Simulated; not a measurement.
input.yaml

```yaml
crystal:
  lattice:
    - [3.0054711764, 0.0, 0.0]
    - [-1.5027355882, 2.6559330501, 0.0]
    - [0.0, 0.0, 30.0]
  atoms:
    - { symbol: Ta, position: [0.3333333333, 0.6666666667, 0.5405977401] }
    - { symbol: Ta, position: [0.6666666667, 0.3333333333, 0.4594022599] }
    - { symbol: C, position: [0.0, 0.0, 0.5] }
  periodic: [true, true, false]
basis:
  ecutwfc: 420
kpoints:
  mp_grid: { grid: [15, 15, 1] }
  band_path:
    path:
      - [0, 0, 0]
      - [0.5, 0, 0]
      - [0.333333333333, 0.333333333333, 0]
      - [0, 0, 0]
    npoints: 8
hamiltonian:
  xc: pbe
  dispersion: d3bj
scf:
  occupations: { method: gaussian, width: 0.1 }
output:
  forces: true
  stress: true
  eigenvalues: true
relax:
  adjacent_minimum: "off"
  f_tol: 0.01
  max_steps: 40
```

It can be run as
```bash
dft run input.yaml --threads 1 --pin off --backend cpu --events-out ev --progress --plain --runs-dir out  # memory cap (--max-ram) not shown
```

These are results of an electronic-structure code, DFT PBE+D3(BJ), scalar-relativistic, plane waves, PAW, not measurements.

From the run's log, abridged:

```
Warning: output.stress: scf.convergence.dr2_threshold = 1e-7 eV (the SCF's general default) is looser than the 3e-10 eV advised for a printed stress (1e-10 eV for each atom of the cell: 3). ...
Pseudopotentials: kind: paw
Pseudopotential: Ta, paw, valence charge 13, recommended cutoff 420 eV (normal)
Pseudopotential: C, paw, valence charge 4, recommended cutoff 420 eV (normal)
Functional definition: PBE
Crystal: 3 atoms, lattice volume = 239.470 Å³
Basis set: ecut = 420 eV, 4617 PW (Γ), exchange–correlation on 48×48×432 points (8 copies of the dense FFT grid, shifted against one another)
Bands: 19, of which v1, the nominal top of the filled ones, is band 15 counted from 1 (14 counted from 0)
Symmetry: 4 space group operations
Space group: C2/m (ITA 12), of the structure as read, at distance tolerance 6.2e-5 Å
k-points: 64 of 225
Initial density: superposition of atomic densities (neutral atoms: chi_scale 0, normalization atom), corrected by the library's trained network
Initial wavefunctions: pseudopotential atomic-orbital guess
Functional: x = pbe(κ = 0.804, μ = 0.21951497), c = pbe(β = 0.06672455)
SCF iter   1: F=—  HF=-20115.256828 eV  |F-HF|=—  |Δ(HF+E_count)|=         —  Δρ=5.24e-3  dr2=5.42e-2  ethr=1.77e-3  ⟨swp⟩=11.5  Hψ=9974  notcnv=0
SCF iter   2: F=—  HF=-20115.248018 eV  |F-HF|=—  |Δ(HF+E_count)|=   8.81e-3  Δρ=2.08e-3  dr2=1.07e-2  ethr=1.81e-4  ⟨swp⟩=3.3  Hψ=3265  notcnv=0
SCF iter   3: F=—  HF=-20115.246715 eV  |F-HF|=—  |Δ(HF+E_count)|=   1.30e-3  Δρ=7.85e-4  dr2=1.52e-3  ethr=3.58e-5  ⟨swp⟩=3.4  Hψ=2398  notcnv=0
SCF iter   4: F=—  HF=-20115.246626 eV  |F-HF|=—  |Δ(HF+E_count)|=   8.91e-5  Δρ=1.65e-4  dr2=7.17e-5  ethr=5.08e-6  ⟨swp⟩=3.5  Hψ=2460  notcnv=0
SCF iter   5: F=—  HF=-20115.246638 eV  |F-HF|=—  |Δ(HF+E_count)|=   1.17e-5  Δρ=4.94e-5  dr2=1.10e-5  ethr=2.39e-7  ⟨swp⟩=4.1  Hψ=2916  notcnv=0
SCF iter   6: F=-20115.246638 eV  HF=-20115.246639 eV  |F-HF|=9.37e-7  |Δ(HF+E_count)|=   1.04e-6  Δρ=1.66e-5  dr2=1.80e-6  ethr=8.33e-9  ⟨swp⟩=15.2  Hψ=9230  notcnv=0
SCF 1 converged in 6 iterations: F = -20115.246638 eV  dr2 = 1.80e-6
relax step   1: F+E_penalty+E_count = -20115.24663765 eV  Δ(F+E_penalty+E_count) = +0.000e0 eV  max|allowed force component| = 2.841e-1 eV/Å  Δτ_max = 0.0000 Å  (6 SCF iters, dr2 threshold 2.50e-6 eV, accepted)
Initial density: handed on by an earlier stage of this run
Initial wavefunctions: those handed on with the density
SCF iter   1: F=—  HF=-20115.250643 eV  |F-HF|=—  |Δ(HF+E_count)|=         —  Δρ=1.32e-3  dr2=1.12e-2  ethr=4.49e-5  ⟨swp⟩=2.8  Hψ=4957  notcnv=0
SCF iter   2: F=—  HF=-20115.249652 eV  |F-HF|=—  |Δ(HF+E_count)|=   9.90e-4  Δρ=9.61e-4  dr2=6.62e-3  ethr=3.74e-5  ⟨swp⟩=4.0  Hψ=2972  notcnv=0
SCF iter   3: F=—  HF=-20115.248473 eV  |F-HF|=—  |Δ(HF+E_count)|=   1.18e-3  Δρ=1.54e-4  dr2=1.26e-4  ethr=2.21e-5  ⟨swp⟩=3.7  Hψ=2555  notcnv=0
SCF iter   4: F=—  HF=-20115.248587 eV  |F-HF|=—  |Δ(HF+E_count)|=   1.14e-4  Δρ=3.39e-5  dr2=2.49e-6  ethr=4.21e-7  ⟨swp⟩=3.7  Hψ=2670  notcnv=0
SCF iter   5: F=-20115.248590 eV  HF=-20115.248590 eV  |F-HF|=1.81e-7  |Δ(HF+E_count)|=   3.55e-6  Δρ=1.51e-5  dr2=6.14e-7  ethr=8.29e-9  ⟨swp⟩=14.5  Hψ=8669  notcnv=0
SCF 2 converged in 5 iterations: F = -20115.248590 eV  dr2 = 6.14e-7
relax step   2: F+E_penalty+E_count = -20115.24859020 eV  Δ(F+E_penalty+E_count) = -1.953e-3 eV  max|allowed force component| = 2.123e-1 eV/Å  Δτ_max = 0.0190 Å  (5 SCF iters, dr2 threshold 5.05e-6 eV, accepted)
SCF iter   1: F=—  HF=-20115.250597 eV  |F-HF|=—  |Δ(HF+E_count)|=         —  Δρ=5.59e-4  dr2=2.23e-3  ethr=5.79e-5  ⟨swp⟩=2.3  Hψ=2751  notcnv=0
SCF iter   2: F=—  HF=-20115.250552 eV  |F-HF|=—  |Δ(HF+E_count)|=   4.52e-5  Δρ=4.70e-4  dr2=1.68e-3  ethr=7.43e-6  ⟨swp⟩=4.8  Hψ=3561  notcnv=0
SCF iter   3: F=—  HF=-20115.250248 eV  |F-HF|=—  |Δ(HF+E_count)|=   3.03e-4  Δρ=4.88e-5  dr2=7.29e-6  ethr=5.59e-6  ⟨swp⟩=3.2  Hψ=2289  notcnv=0
SCF iter   4: F=-20115.250256 eV  HF=-20115.250257 eV  |F-HF|=7.17e-7  |Δ(HF+E_count)|=   8.28e-6  Δρ=2.34e-5  dr2=1.66e-6  ethr=9.39e-9  ⟨swp⟩=16.3  Hψ=9703  notcnv=0
SCF iter   5: F=-20115.250256 eV  HF=-20115.250257 eV  |F-HF|=5.49e-7  |Δ(HF+E_count)|=   3.85e-7  Δρ=1.54e-5  dr2=7.38e-7  ethr=5.53e-9  ⟨swp⟩=6.6  Hψ=7137  notcnv=0
SCF 3 converged in 5 iterations: F = -20115.250256 eV  dr2 = 7.38e-7
relax step   3: F+E_penalty+E_count = -20115.25025642 eV  Δ(F+E_penalty+E_count) = -1.666e-3 eV  max|allowed force component| = 3.072e-2 eV/Å  Δτ_max = 0.0075 Å  (5 SCF iters, dr2 threshold 2.82e-6 eV, accepted)
SCF iter   1: F=—  HF=-20115.250263 eV  |F-HF|=—  |Δ(HF+E_count)|=         —  Δρ=1.81e-4  dr2=5.02e-5  ethr=1.27e-5  ⟨swp⟩=2.3  Hψ=2492  notcnv=0
SCF iter   2: F=—  HF=-20115.250355 eV  |F-HF|=—  |Δ(HF+E_count)|=   9.26e-5  Δρ=5.32e-5  dr2=8.07e-6  ethr=1.67e-7  ⟨swp⟩=5.0  Hψ=3718  notcnv=0
SCF iter   3: F=—  HF=-20115.250355 eV  |F-HF|=—  |Δ(HF+E_count)|=   2.92e-7  Δρ=1.60e-5  dr2=1.27e-6  ethr=2.69e-8  ⟨swp⟩=4.1  Hψ=2951  notcnv=0
SCF iter   4: F=-20115.250356 eV  HF=-20115.250356 eV  |F-HF|=7.54e-8  |Δ(HF+E_count)|=   8.20e-8  Δρ=4.25e-6  dr2=4.69e-8  ethr=3.33e-10  ⟨swp⟩=11.1  Hψ=9737  notcnv=0
SCF 4 converged in 4 iterations: F = -20115.250356 eV  dr2 = 4.69e-8
relax step   4: F+E_penalty+E_count = -20115.25035564 eV  Δ(F+E_penalty+E_count) = -9.922e-5 eV  max|allowed force component| = 2.559e-4 eV/Å  Δτ_max = 0.0031 Å  (4 SCF iters, accepted)
SCF converged after 4 iterations
Free energy (F): -20115.250356 eV
Harris-Foulkes:  -20115.250356 eV  (|F-HF|=7.54e-8)
Internal energy: -20115.240051 eV  (E = F + TS)
E sigma→0 (E₀):  -20115.245203 eV
Entropy (-TS):   -0.010305 eV (-3.435 meV/atom)
Fermi energy:    -4.790501 eV
--- Per-component energies (eV) ---
  E_band       = -895.952658
  E_kinetic    = 822.234209
  E_local      = -63131.664978  (includes V_loc(G=0)·N_el)
  E_nonlocal   = 56.060111
  E_hartree    = 31028.875666
  E_xc         = -484.877181
  E_vxc        = -467.439654  (∫ρ·V_xc dr)
  E_paw        = -16892.599809  (= ΣΔE_a)
  E_vpaw       = -232.903744  (= ΣTr[D̂ρ^β])
  E_aug_tail   = 0.000289  (compensation charges beyond the density's cutoff)
  E_ewald      = 28487.608359
  E_disp       = -0.876717  (pairwise vdW)
  E_smearing   = -0.010305  (= −TS)
--- Forces (eV/Å), atoms counted from 1 ---
  atom   1  Ta     0.00000000     0.00012250    -0.00025592
  atom   2  Ta     0.00000000    -0.00012250     0.00025592
  atom   3  C      0.00000000     0.00000000     0.00000000
--- 2D stress c σ (N/m, compression-positive) ---
        4.446437       0.000000       0.000000
        0.000000       2.271551       0.000000
        0.000000       0.000000       0.000000
  P = ½ c Tr σ = 3.3590 N/m
--- Band table (eV; the first three rows and the last of 64) ---
  k-point 0: bands = ["-72.9113", "-72.8683", "-39.9716", "-39.4050", "-39.0671", "-39.0458", "-39.0131", "-38.9853", "-17.9944", "-12.3443", "-9.0521", "-8.8095", "-6.7958", "-5.6290", "-5.4500", "-4.9829", "-4.6145", "-2.9214", "-2.8445"]
  k-point 1: bands = ["-72.9090", "-72.8667", "-39.9636", "-39.4071", "-39.0982", "-39.0554", "-39.0413", "-38.9891", "-17.9227", "-12.2042", "-9.2696", "-8.7875", "-6.7234", "-5.7332", "-5.3148", "-5.1602", "-4.5008", "-3.1582", "-2.9226"]
  k-point 2: bands = ["-72.9023", "-72.8623", "-39.9412", "-39.4167", "-39.1818", "-39.1202", "-39.0813", "-39.0012", "-17.7243", "-11.8124", "-9.7664", "-8.7395", "-6.6227", "-5.9934", "-5.5810", "-4.9704", "-4.1800", "-3.3967", "-2.9682"]
  k-point 63: bands = ["-72.8501", "-72.8337", "-39.8234", "-39.6940", "-39.5416", "-39.4094", "-39.2954", "-39.2283", "-16.5697", "-11.1711", "-9.9696", "-9.5504", "-6.8855", "-5.9789", "-5.3270", "-4.3479", "-2.9001", "-2.3099", "-1.0280"]
--- Relaxed structure (4 steps of the walk, 4 accepted, 0 SCFs on fresh bases) ---
  F+E_penalty+E_count = -20115.25035564 eV   max|allowed force component| = 2.559e-4 eV/Å
  cell:  # Å, volume = 239.4699 Å³
    - [3.0054711764, 0.0, 0.0]
    - [-1.5027355882, 2.6559330501, 0.0]
    - [0.0, 0.0, 30.0]
  atoms:
    - { symbol: Ta, position: [0.33160619, 0.66321238, 0.54093257] }
    - { symbol: Ta, position: [0.66839380, 0.33678761, 0.45906742] }
    - { symbol: C, position: [0.0, 0.0, 0.5] }
```

The relaxation met its thresholds.

Spin–orbit coupling is left out, which can shift energies with elements as heavy as these.

Cost: the PBE+D3(BJ) relaxation behind this (3 atoms in its input) took 91 s of wall time on one thread (processor not recorded). The program was a development build.
